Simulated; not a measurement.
Zone-centre phonons of SnGe at 1.8 GPa: input and output

The calculation used DFT PBE, scalar-relativistic, plane waves, PAW.

Launched with:
```bash
dft run input.yaml --threads 1 --pin off --max-ram 1228MiB --backend cpu --events-out ev --progress --plain --runs-dir out
```

Input (bare energies are in eV):
```yaml
crystal:
  lattice:
    - [0.0, 2.8755, 2.8755]
    - [2.8755, 0.0, 2.8755]
    - [2.8755, 2.8755, 0.0]
  atoms:
    - { symbol: Ge, position: [0.0, 0.0, 0.0] }
    - { symbol: Sn, position: [0.5, 0.5, 0.5] }
basis:
  ecutwfc: 420
kpoints:
  mp_grid: { grid: [12, 12, 12] }
hamiltonian:
  xc: pbe
scf:
  occupations: { method: fermi_dirac, width: 0.15 }
output:
  eigenvalues: true
phonons:
  method: dfpt
  eigenvectors: true
```

The end of the output:
```
--- Phonons (Γ-DFPT): 2 representative perturbations + reference, on 163 of 1728 k-points (Σ response iterations 6) ---
  k mesh reduced under 8 symmetry operations, with k and −k counted as one. Each operation leaves every solved perturbation unchanged. A smaller set is not used because it would not reduce the number of displacements ...
  ASR residual: 9.136e-5 → 0.000e0 eV/Å²; symmetrization residual: 1.446e-5 eV/Å²
  ASR residual per site (eV/Å²): 9.14e-5 3.79e-6
  Γ frequencies (cm⁻¹): 0.00 0.00 0.00 132.90 132.90 132.90
  non-analytic LO–TO correction: not included (Born effective charges unavailable; polar crystals: no LO–TO splitting at Γ)
```

It took 26 s on 1 thread of Intel(R) Xeon(R) Platinum 8559C (Emerald Rapids), on a shared host, peak memory 0.77 GiB.

The cell is the ideal cubic rocksalt prototype; this isn't the usual structure of the compound. In a metal, frequencies and elastic constants depend on the k mesh and the smearing, soft modes and shear constants most.